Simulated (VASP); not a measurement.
# Cr (P6_3/mmc) in VASP: a series of runs, part 3 of 3

VASP 6.6.1. Earlier steps stand in the parts before.

### Step 4. Relaxation of cell and atoms, PBEsol

This run uses another cell than the first one, of 14.10 Å³/atom, 1.230 times its volume.

Input file INCAR:

```
SYSTEM = Cr
PREC = Accurate
ENCUT = 600
EDIFF = 1E-6
ISMEAR = 0
SIGMA = 0.1
LREAL = .False.
LASPH = .True.
NELM = 100
ALGO = Normal
ISIF = 3
LWAVE = .False.
LCHARG = .False.
GGA = PS
IBRION = 2
NSW = 90
EDIFFG = -0.04
```

Input file KPOINTS:

```
Automatic mesh
0
Gamma
  6 6 2
  0 0 0
```

Input file POSCAR:

```
Cr
1.0
    2.8812770771      0.0000000000      0.0000000000
   -1.4406385386      2.4952591441      0.0000000000
    0.0000000000      0.0000000000      7.8473806572
Cr
4
Direct
    0.0000000000      0.0000000000      0.2500000000
    0.0000000000      0.0000000000      0.7500000000
    0.3333333333      0.6666666667      0.7500000000
    0.6666666667      0.3333333333      0.2500000000
```

Potentials or basis: VASP PAW PBE potentials, release 64 (Cr_pv).

Command:

```sh
$ cat potpaw_PBE.64/Cr_pv/POTCAR > POTCAR
$ mpirun -np 1 vasp_std > vasp.out
```

OUTCAR:

```text
SYSTEM = Cr
   PREC = Accurate
   ENCUT = 600
   EDIFF = 1E-6
   ISMEAR = 0
   LREAL = .False.
   LASPH = .True.
   NELM = 100
   ISIF = 3
   GGA = PS
   IBRION = 2
   NSW = 90
   EDIFFG = -0.04

 ion  position               nearest neighbor table
   1  0.000  0.000  0.250-   4 1.66   4 1.66   4 1.66
   2  0.000  0.000  0.750-   3 1.66   3 1.66   3 1.66
   3  0.333  0.667  0.750-   2 1.66   2 1.66   2 1.66
   4  0.667  0.333  0.250-   1 1.66   1 1.66   1 1.66

  LATTYP: Found a hexagonal cell.
 ALAT       =     2.8812770771
 C/A-ratio  =     2.7235772358

  Lattice vectors:

 A1 = (   2.8812770771,   0.0000000000,   0.0000000000)
 A2 = (  -1.4406385386,   2.4952591441,   0.0000000000)
 A3 = (   0.0000000000,   0.0000000000,   7.8473806572)

Analysis of symmetry for initial positions (statically):
=====================================================================
 Subroutine PRICEL returns:
 Original cell was already a primitive cell.

 Routine SETGRP: Setting up the symmetry group for a
 hexagonal supercell.

 Subroutine GETGRP returns: Found 24 space group operations
 (whereof 12 operations were pure point group operations)
 out of a pool of 24 trial point group operations.

The static configuration has the point symmetry D_3d.
 The point group associated with its full space group is D_6h.

Analysis of symmetry for dynamics (positions and initial velocities):
=====================================================================
 Subroutine PRICEL returns:
 Original cell was already a primitive cell.

 Routine SETGRP: Setting up the symmetry group for a
 hexagonal supercell.

 Subroutine GETGRP returns: Found 24 space group operations
 (whereof 12 operations were pure point group operations)
 out of a pool of 24 trial point group operations.

The dynamic configuration has the point symmetry D_3d.
 The point group associated with its full space group is D_6h.

 Subroutine INISYM returns: Found 24 space group operations
 (whereof 12 operations are pure point group operations),
 and found     1 'primitive' translations

----------------------------------------------------------------------------------------

                                     Primitive cell

  volume of cell :      56.4190

  direct lattice vectors                    reciprocal lattice vectors
     2.881277077  0.000000000  0.000000000     0.347068322  0.200379989  0.000000000
    -1.440638539  2.495259144  0.000000000     0.000000000  0.400759978  0.000000000
     0.000000000  0.000000000  7.847380657     0.000000000  0.000000000  0.127431055

  length of vectors
     2.881277077  2.881277077  7.847380657     0.400759978  0.400759978  0.127431055

  position of ions in fractional coordinates (direct lattice)
     0.000000000  0.000000000  0.250000000
     0.000000000  0.000000000  0.750000000
     0.333333333  0.666666667  0.750000000
     0.666666667  0.333333333  0.250000000

  ion indices of the primitive-cell ions
   primitive index   ion index
                 1           1
                 2           2
                 3           3
                 4           4

----------------------------------------------------------------------------------------

 KPOINTS: Automatic mesh

Automatic generation of k-mesh.
 Grid dimensions read from file:
 generate k-points for:    6    6    2

 Generating k-lattice:

  Cartesian coordinates                     Fractional coordinates (reciprocal lattice)
     0.057844720  0.033396665  0.000000000     0.166666667  0.000000000  0.000000000
     0.000000000  0.066793330  0.000000000     0.000000000  0.166666667  0.000000000
     0.000000000  0.000000000  0.063715528     0.000000000  0.000000000  0.500000000

  Length of vectors
     0.066793330  0.066793330  0.063715528

  Shift w.r.t. Gamma in fractional coordinates (k-lattice)
     0.000000000  0.000000000  0.000000000

 Subroutine IBZKPT returns following result:
 ===========================================

 Found     14 irreducible k-points:

 Following reciprocal coordinates:
            Coordinates               Weight
  0.000000  0.000000  0.000000      1.000000
  0.166667 -0.000000  0.000000      6.000000
  0.333333  0.000000  0.000000      6.000000
  0.500000 -0.000000  0.000000      3.000000
  0.166667  0.166667  0.000000      6.000000
  0.333333  0.166667  0.000000     12.000000
  0.333333  0.333333  0.000000      2.000000
  0.000000  0.000000  0.500000      1.000000
  0.166667 -0.000000  0.500000      6.000000
  0.333333  0.000000  0.500000      6.000000
  0.500000 -0.000000  0.500000      3.000000
  0.166667  0.166667  0.500000      6.000000
  0.333333  0.166667  0.500000     12.000000
  0.333333  0.333333  0.500000      2.000000
   k-points           NKPTS =     14   k-points in BZ     NKDIM =     14   number of bands    NBANDS=     28
   number of dos      NEDOS =    301   number of ions     NIONS =      4
   total plane-waves  NPLWV =  36864
   dimension x,y,z NGX =    24 NGY =   24 NGZ =   64
   dimension x,y,z NGXF=    48 NGYF=   48 NGZF=  128
   ions per type =               4
   NGX,Y,Z   is equivalent  to a cutoff of  13.85, 13.85, 13.56 a.u.
   NGXF,Y,Z  is equivalent  to a cutoff of  27.70, 27.70, 27.12 a.u.
 SYSTEM =  Cr
   PREC   = accura    normal or accurate (medium, high low for compatibility)
   ISTART =      0    job   : 0-new  1-cont  2-samecut
   ICHARG =      2    charge: 1-file 2-atom 10-const
   ISPIN  =      1    spin polarized calculation?
   LNONCOLLINEAR =      F non collinear calculations
   LSORBIT =      F    spin-orbit coupling
   LASPH  =      T    aspherical Exc in radial PAW
   ENCUT  =  600.0 eV  44.10 Ry    6.64 a.u.   5.75  5.75 15.67*2*pi/ulx,y,z
   NELM   =    100;   NELMIN=  2; NELMDL= -5     # of ELM steps
   EDIFF  = 0.1E-05   stopping-criterion for ELM
   LREAL  =      F    real-space projection
   EDIFFG = -.4E-01   stopping-criterion for IOM
   NSW    =     90    number of steps for IOM
   IBRION =      2    ionic relax: 0-MD 1-quasi-New 2-CG
   NFREE  =      1    steps in history (QN), initial steepest desc. (CG)
   ISIF   =      3    stress and relaxation
   ISYM   =      2    0-nonsym 1-usesym 2-fastsym
   POTIM  = 0.5000    time-step for ionic-motion
   TEBEG  =    0.0;   TEEND  =   0.0 temperature during run
   PSTRESS=    0.0 pullay stress
   NELECT =      48.0000    total number of electrons
   NUPDOWN=      -1.0000    fix difference up-down
   EMIN   =  10.00;   EMAX   =-10.00  energy-range for DOS
   EFERMI =   0.00;   METHOD = LEGACY
   ISMEAR =     0;   SIGMA  =   0.10  broadening in eV -4-tet -1-fermi 0-gaus
   EFERMI_NEDOS =   21; number of points for ismear=-14 and -15
   IALGO  =     38    algorithm
   IMIX   =      4    mixing-type and parameters
     AMIX     =   0.40;   BMIX     =  1.00
     AMIX_MAG =   1.60;   BMIX_MAG =  1.00
  volume/ion in A,a.u.               =      14.10        95.18
  Fermi-wavevector in a.u.,A,eV,Ry     =   1.551244  2.931426 32.740487  2.406358
  Thomas-Fermi vector in A             =   2.655791
   LORBIT       =      0    0 simple, 1 ext, 2 COOP (PROOUT), +10 PAW based schemes
   GGA     = PS    functional components
   LHFCALC =     F    Hartree Fock is set to
   AEXX    =    0.0000 exact exchange contribution
   IVDW    =     0    specifies the selected vdW correction
   LEPSILON=     F    determine dielectric tensor
   LRPA    =     F    only Hartree local field effects (RPA)
 conjugate gradient relaxation of ions
 non-spin polarized calculation
 Gauss-broadening in eV      SIGMA  =   0.10
  energy-cutoff  :      600.00
  volume of cell :       56.42
 maximum number of plane-waves:      1904
 NGX is ok and might be reduce to    24
   NGX = 11   NGY = 11   NGZ = 31

--------------------------------------- Ionic step        1  -------------------------------------------

 number of electron      48.0000047 magnetization

 Free energy of the ion-electron system (eV)
  ---------------------------------------------------
  ext. energy  EPLUGINS =         0.00000000
  ---------------------------------------------------
  free energy    TOTEN  =       -17.66875380 eV

  energy without entropy =      -17.65203357  energy(sigma->0) =      -17.66039369

------------------------ aborting loop because EDIFF is reached ----------------------------------------

  FORCE on cell =-STRESS in cart. coord.  units (eV):
  Direction    XX          YY          ZZ          XY          YZ          ZX
  --------------------------------------------------------------------------------------
  -------------------------------------------------------------------------------------
  Total       73.3533809     73.3533809     -7.0166999     -0.0000000      0.0000000      0.0000000
  in kB     2083.0769731   2083.0769731   -199.2590649     -0.0000000      0.0000000      0.0000000
  external PRESSURE =    1322.2982938 kB  Pullay stress =       0.0000000 kB
[... 1862 lines left out ...]
     27      11.7465      0.00000
     28      11.7465      0.00000

[... ionic steps 4 to 19 ...]

--------------------------------------- Ionic step       20  -------------------------------------------

 number of electron      47.9999924 magnetization

------------------------ aborting loop because EDIFF is reached ----------------------------------------
[... 71 lines left out ...]
--------------------------------------- Ionic step       22  -------------------------------------------

 number of electron      47.9999917 magnetization

 Free energy of the ion-electron system (eV)
  ---------------------------------------------------
  ext. energy  EPLUGINS =         0.00000000
  ---------------------------------------------------
  free energy    TOTEN  =       -36.43362410 eV

  energy without entropy =      -36.41884693  energy(sigma->0) =      -36.42623551

 E-fermi :   8.7366     XC(G=0): -12.7955

 val. band max:        8.5897282773   @ k =   0.1667  -0.0000   0.0000
 cond. band min:       8.7406571385   @ k =   0.1667   0.1667   0.0000
 fundamental gap:      0.1509288612
 Fermi energy:         8.7366125460
[... 463 lines left out ...]
  FREE ENERGIE OF THE ION-ELECTRON SYSTEM (eV)
  ---------------------------------------------------
  free  energy   TOTEN  =       -36.4336240955 eV

  energy  without entropy=      -36.4188469317  energy(sigma->0) =      -36.42623551

 reached required accuracy - stopping structural energy minimisation
```

Run time: 4.9 min. Hardware: 1 thread of Intel Xeon 6975P-C (Granite Rapids), shared host; peak memory 0.2 GiB.

Results:

```
Free energy                            : -36.4336 eV
Relaxed volume                         : 13.30 Å³/atom
Relaxed cell                           : a = 3.747 Å, b = 3.747 Å, c = 4.374 Å, α = 90.00°, β = 90.00°, γ = 120.00°
Space group after relaxing (to 0.05 Å) : P6_3/mmc (No. 194)
Energy gained by relaxing              : 4691.2 meV/atom
Ionic steps                            : 22
Pressure after relaxing                : -0.1 GPa
Band gap on the k mesh                 : none (metal or under the smearing width)
```

Step by step:
| step | energy change (eV) | largest force (eV/Å) | pressure (GPa) | volume (Å³) |
| --- | --- | --- | --- | --- |
| 1 | 0.0000 | 0.0000 | 132.23 | 56.42 |
| 2 | 11.6200 | 0.0000 | -62.27 | 183.44 |
| 3 | -9.9412 | 0.0000 | -21.35 | 109.59 |
| 4 | -11.3454 | 0.0000 | -19.28 | 99.37 |
| 5 | -11.6011 | 0.0000 | 14.66 | 73.45 |
| 6 | -12.4235 | 0.0000 | -12.67 | 87.70 |
| 7 | -12.5302 | 0.0000 | -6.78 | 82.72 |
| 8 | -12.5341 | 0.0000 | -7.76 | 83.41 |
| 9 | -14.0011 | 0.0000 | -10.73 | 74.41 |
| 10 | -16.2387 | 0.0000 | -10.92 | 63.79 |
| 11 | -16.3035 | 0.0000 | 73.88 | 42.10 |
| 12 | -17.6517 | 0.0000 | -4.82 | 56.73 |
| 13 | -18.0724 | 0.0000 | 35.85 | 46.15 |
| 14 | -18.3395 | 0.0000 | 8.22 | 51.69 |
| 15 | -18.4056 | 0.0000 | 20.58 | 48.76 |
| 16 | -18.4235 | 0.0000 | 16.19 | 49.66 |
| 17 | -18.4775 | 0.0000 | 8.46 | 51.08 |
| 18 | -18.6771 | 0.0000 | 10.68 | 50.49 |
| 19 | -18.7532 | 0.0000 | -3.05 | 54.08 |
| 20 | -18.7643 | 0.0000 | 0.28 | 53.09 |
| 21 | -18.7643 | 0.0000 | 0.09 | 53.14 |
| 22 | -18.7649 | 0.0000 | -0.12 | 53.19 |

Final structure:
```cif
data_structure
_symmetry_space_group_name_H-M 'P 1'
_symmetry_Int_Tables_number 1
_cell_length_a 3.7471
_cell_length_b 3.7471
_cell_length_c 4.3741
_cell_angle_alpha 90.000
_cell_angle_beta 90.000
_cell_angle_gamma 120.000
_cell_volume 53.19
loop_
_atom_site_label
_atom_site_type_symbol
_atom_site_fract_x
_atom_site_fract_y
_atom_site_fract_z
_atom_site_occupancy
Cr1 Cr 0.00000 0.00000 0.25000 1
Cr2 Cr 0.00000 0.00000 0.75000 1
Cr3 Cr 0.33333 0.66667 0.75000 1
Cr4 Cr 0.66667 0.33333 0.25000 1
```

Caveat: the k mesh is coarse (spacing up to 0.42 Å⁻¹), so the values aren't converged; the PAW data sets were made with another functional, which shifts forces and pressure a little; the run has no spin polarisation.

### Step 5. Single point, PBEsol, collinear spin, typed start

This run uses another cell than the first one, of 14.10 Å³/atom, 1.230 times its volume.

Input file INCAR:

```
PREC     = Accurate       # precision mode
ENCUT    = 520            # plane-wave cutoff, eV
EDIFF    = 1E-6           # SCF threshold, eV
ISMEAR   = 0              # smearing method
SIGMA    = 0.1            # smearing width, eV
LREAL    = False          # projectors in reciprocal space
LASPH    = True           # aspherical terms in the spheres
NELM     = 150            # most SCF steps
ALGO     = Normal         # electronic algorithm
ISIF     = 2              # what is computed and relaxed
LWAVE    = False          # write WAVECAR
LCHARG   = False          # write CHGCAR
ISPIN    = 2              # spin polarisation
MAGMOM   = 3 3 3 3        # initial moments
LORBIT   = 11             # projections on sites
LMAXMIX  = 4              # l up to which the mixer works
GGA      = PS             # functional
NBANDS   = 36             # bands
```

Input file KPOINTS:

```
regular mesh
0
Gamma
  9 9 4
```

POSCAR is that of step 4.

Command:

```sh
$ cat potpaw_PBE.64/Cr_pv/POTCAR > POTCAR
$ mpirun -np 1 vasp_std > vasp.out
```

It took 65 s on 1 thread of Intel Xeon 6975P-C (Granite Rapids), shared host; peak memory 0.26 GiB.

It converged, with:

* Free energy: -17.7271 eV
* Pressure: 132.4 GPa
* Band gap on the k mesh: none (metal or under the smearing width)
* Net moment: 0.00 μB per cell
* All electrons inside the program's atomic spheres: Cr 12.73

Stress tensor (GPa, compression positive):
```
206.43   0.00   0.00
  0.00 206.43   0.00
  0.00   0.00 -15.62
```

Levels at points of the mesh, in eV from the Fermi level:
Spin up:
| k point | band 22 | band 23 | band 24 | band 25 | band 26 | band 27 |
| --- | --- | --- | --- | --- | --- | --- |
| (0.00, 0.00, 0.00) | -1.16 | -1.16 | -1.15 | -1.15 | 0.92 | 0.92 |
| (0.00, 0.00, 0.50) | -1.16 | -1.16 | -1.16 | 0.44 | 0.44 | 0.92 |
Spin down:
```tsv
k point	band 22	band 23	band 24	band 25	band 26	band 27
(0.00, 0.00, 0.00)	-1.16	-1.16	-1.15	-1.15	0.92	0.92
(0.00, 0.00, 0.50)	-1.16	-1.16	-1.16	0.45	0.45	0.92
```

Caveat: the starting moments collapsed, and a magnetic state may lie lower; the pressure on the cell as given is tens of GPa; the PAW data sets were made with another functional, which shifts forces and pressure a little.

### Step 6. Single point, PBEsol

This run uses another cell than the first one, of 13.28 Å³/atom, 1.157 times its volume.

Input file INCAR:

```
SYSTEM = Cr
ALGO     = Fast           ! electronic algorithm
EDIFF    = 1E-6           ! SCF threshold, eV
ENCUT    = 520            ! plane-wave cutoff, eV
GGA      = PS             ! functional
ISIF     = 2              ! what is computed and relaxed
ISMEAR   = 0              ! smearing method
LASPH    = .TRUE.         ! aspherical terms in the spheres
LCHARG   = .TRUE.         ! write CHGCAR
LELF     = .TRUE.         ! ELF
LREAL    = .FALSE.        ! projectors in reciprocal space
LVHAR    = .TRUE.       
LWAVE    = .FALSE.        ! write WAVECAR
NBANDS   = 32             ! bands
NELM     = 100            ! most SCF steps
PREC     = Accurate       ! precision mode
SIGMA    = 0.1            ! smearing width, eV
```

Input file KPOINTS:

```
k-points
0
G
  15 15 12
  0 0 0
```

Input file POSCAR:

```
Cr
1.0
    3.7751865348      0.0000000000      0.0000000000
   -1.8875932674      3.2694074432      0.0000000000
    0.0000000000      0.0000000000      4.3024677132
Cr
4
Direct
    0.0000000000      0.0000000000      0.2500000000
    0.0000000000      0.0000000000      0.7500000000
    0.3333333333      0.6666666667      0.7500000000
    0.6666666667      0.3333333333      0.2500000000
```

Potentials or basis: VASP PAW PBE potentials, release 64 (Cr_pv).

Command:

```sh
$ cat potpaw_PBE.64/Cr_pv/POTCAR > POTCAR
$ mpirun -np 1 vasp_std > vasp.out
```

It took 2.7 min on 1 thread of Intel Xeon 6975P-C (Granite Rapids), shared host; peak memory 0.33 GiB.

The run converged. Its results:

- Free energy: -36.5721 eV
- Pressure: -1.1 GPa
- Band gap on the k mesh: none (metal or under the smearing width)

Stress tensor (GPa, compression positive):
```
-0.59  0.00  0.00
 0.00 -0.59  0.00
 0.00  0.00 -1.99
```

Levels at points of the mesh, in eV from the Fermi level:
```
           k point  band 22  band 23  band 24  band 25  band 26  band 27
(0.00, 0.00, 0.00)    -0.64    -0.64     0.16     0.16     0.69     0.69
(0.00, 0.00, 0.50)    -0.31    -0.31    -0.31     0.58     0.58     0.58
```

Caveat: the PAW data sets were made with another functional, which shifts forces and pressure a little; the run has no spin polarisation. Spin polarisation is off, so any magnetic state and its effect on volume and gap are missing.

### Step 7. Summary

```tsv
task	cell	k mesh	cutoff (eV)	mesh quality	gap on the mesh (eV)	pressure (GPa)
single point	P6_3/mmc, 11.47 Å³/atom	21 × 21 × 6	520	not flagged	none	-0.5
single point	P6_3/mmc, 13.31 Å³/atom	6 × 6 × 2	520	coarse	none	0.3
relaxation of cell and atoms	relaxed	6 × 6 × 2	600	coarse	none	-0.1
single point	P6_3/mmc, 13.28 Å³/atom	15 × 15 × 12	520	not flagged	none	-1.1
```

Alike in all rows: level PBEsol; potentials or basis VASP PAW PBE potentials, release 64 (Cr_pv); no spin polarisation; smearing gaussian 0.1 eV.

Caveats: some runs use coarse meshes; the PAW data sets were made with another functional, which shifts forces and pressure a little; the run has no spin polarisation.

Total energies depend on the potentials used, so only differences within one code and one set of settings carry meaning.
